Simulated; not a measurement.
**A free layer of BP**

An exercise on one series of results from a longer session: the logs are not shown, and one member is left open.

Computed with an electronic-structure code (DFT PBE+D3(BJ), scalar-relativistic, plane waves, PAW, unless a step's input says otherwise).

2 further runs of the same task are left out: 2 set aside as unsound or not needed.

**Starting point**

The structure is hexagonal, space group P-6m2 (No. 187). Conventional cell: a = 3.206 Å, b = 3.206 Å, c = 28.000 Å, α = 90.00°, β = 90.00°, γ = 120.00°. B (site symmetry -6m2) is surrounded by 3 P at 1.85 Å. Around P (site symmetry -6m2) lie 3 B at 1.85 Å.

Structure file:

```
B P
1.0
     3.20598    0.00000    0.00000
    -1.60299    2.77646    0.00000
     0.00000    0.00000   28.00000
B P
1 1
Direct
  0.33333 0.66667 0.50000
  0.66667 0.33333 0.50000
```

The sheet was relaxed beforehand at this level: -911.9402 eV a cell, gap on the mesh 0.89 eV, ionisation potential 5.11 eV, electron affinity 4.22 eV.

Set-up of the first run:

Along c the cell is not periodic, so the sheet has no images above or below.

input.yaml

```yaml
crystal:
  lattice:
    - [3.2059830106, 0.0, 0.0]
    - [-1.6029915053, 2.7764627313, 0.0]
    - [0.0, 0.0, 28.0]
  atoms:
    - { symbol: B, position: [0.3333333333, 0.6666666667, 0.5] }
    - { symbol: P, position: [0.6666666667, 0.3333333333, 0.5] }
  periodic: [true, true, false]
basis:
  ecutwfc: 420
kpoints:
  mp_grid: { grid: [12, 12, 1] }
  band_path:
    path:
      - [0, 0, 0]
      - [0.5, 0, 0]
      - [0.333333333333, 0.333333333333, 0]
      - [0, 0, 0]
    npoints: 16
hamiltonian:
  xc: pbe
  dispersion: d3bj
scf:
  occupations: { method: gaussian, width: 0.02 }
output:
  forces: true
  stress: true
  eigenvalues: true
  populations: true
  dos: { projected: true, de: 0.02, nscf_kmesh: { grid: [24, 24, 1] } }
  bader: true
```

Among the steps run: Electronic structure of the layer; +2 % Biaxial strain; -2 % Biaxial strain; Biaxial strain: +4 %; -4 % Biaxial strain; +7 % Biaxial strain.

One table of the session follows, with a row left open; its other results are not shown here.

| strain (%) | energy (meV/cell) |
| --- | --- |
| -4 | 185.9 |
| -2 | ? |
| 0 | 0.0 |
| +2 | 39.7 |
| +4 | 150.1 |
| +7 | 423.6 |

**Question.** Estimate the row for strain (%) = -2.

Worked estimate for «energy (meV/cell)». A straight line through the neighbours (-4, 185.9) and (0, 0.0) gives 185.9 + (0.0 − 185.9) × (-2 + 4) / (0 + 4) = 93.0; a parabola fitted to 3 rows on both sides gives 48.7.

The run gave: energy (meV/cell): 43.9. In «energy (meV/cell)» the line misses by +49.1 and the parabola by +4.8.

Limits of these values: Atoms relax at each strain within the cell's symmetry; the sheet stays flat, and buckling was not tested. Warnings in the runs' records: stress scf threshold loose, structure snapped to symmetry.

Cost: 8 of the runs behind this (inputs of 2 atoms) took 6.7 s to 2 min of wall time each (median 14 s), on one thread of AMD EPYC 9R45 (Zen 5), where recorded. Of these: PBE+D3(BJ) cell relaxation, 6.7 s; PBE+D3(BJ) relaxation (5 runs), 12 to 15 s each; PBE+D3(BJ) single point, 2 min. Each time covers all that its run computed. Some hosts were shared, and the program was a development build.
